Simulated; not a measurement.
All numbers below come from DFT PBE, scalar-relativistic, plane waves, PAW. Cutoff 420 eV, Γ-centred meshes of about 0.25 Å⁻¹ or finer for metals and 0.3 Å⁻¹ for insulators (2π included), Gaussian smearing. No spin polarisation.

All energies are static (0 K, no zero-point motion).

Two forms of Ca3As were relaxed alike.

A.

Space group R-3m:H (No. 166). a = 4.248 Å, b = 4.248 Å, c = 30.098 Å, α = 90.00°, β = 90.00°, γ = 120.00°
```json
{"atom": "Ca", "site": "3b", "symmetry": "-3m", "x": "0.6667", "y": "0.3333", "z": "0.8333"}
{"atom": "Ca", "site": "6c", "symmetry": "3m", "x": "0.3333", "y": "0.6667", "z": "0.9497"}
{"atom": "As", "site": "3a", "symmetry": "-3m", "x": "0.0000", "y": "0.0000", "z": "0.0000"}
```

B.

Space group Immm (No. 71). a = 4.166 Å, b = 5.763 Å, c = 12.454 Å, α = 90.00°, β = 90.00°, γ = 90.00°
```csv
atom,site,symmetry,x,y,z
Ca,4i,mm2,0.5000,0.5000,0.6616
Ca,2c,mmm,0.5000,0.5000,0.0000
As,2b,mmm,0.5000,0.0000,0.0000
```

**Question.** Which would you expect to be lower, and how large is the difference?

**Answer.** B is lower, by 22 meV/atom. A has space group R-3m (No. 166), 39.2 Å³/atom and no gap on its mesh; B has space group Immm (No. 71), 37.4 Å³/atom and no gap. The denser one is the lower, and pressure would at first widen the difference. In A, Ca on a site of symmetry -3m has 12 Ca at 4.25–4.28 Å; Ca on a site of symmetry 3m is surrounded by 3 As at 2.88 Å, 3 Ca at 3.90 Å and 9 Ca at 4.25–4.28 Å; As is surrounded by 6 Ca at 2.88 Å. In B, around Ca on a site of symmetry mm2 lie 2 As at 2.90 Å; around Ca on a site of symmetry mmm lie 2 As at 2.88 Å; around As lie 6 Ca at 2.88–2.90 Å. Both come from trial cells of a structure search.

For metals, differences of a few meV/atom aren't resolved. In R-3m, Immm an odd number of electrons in the primitive cell allows no gap without spin; a larger cell or a magnetic state could open one. Cells relaxed within their symmetry can be saddle points.

Wall times, where recorded: PBE cell relaxation (2 runs, 4 atoms), 8.6 to 8.9 min each on one thread; PBE phonon run, 14 min on 3 threads. They ran on AMD EPYC (Zen 3). Launch command of the longest: `dft run input.yaml --threads 3 --pin off --max-ram 7680MiB --backend cpu --events-out ev --progress --plain --runs-dir out`. This isn't a like-for-like benchmark. The hosts were shared, and the program was a development build.
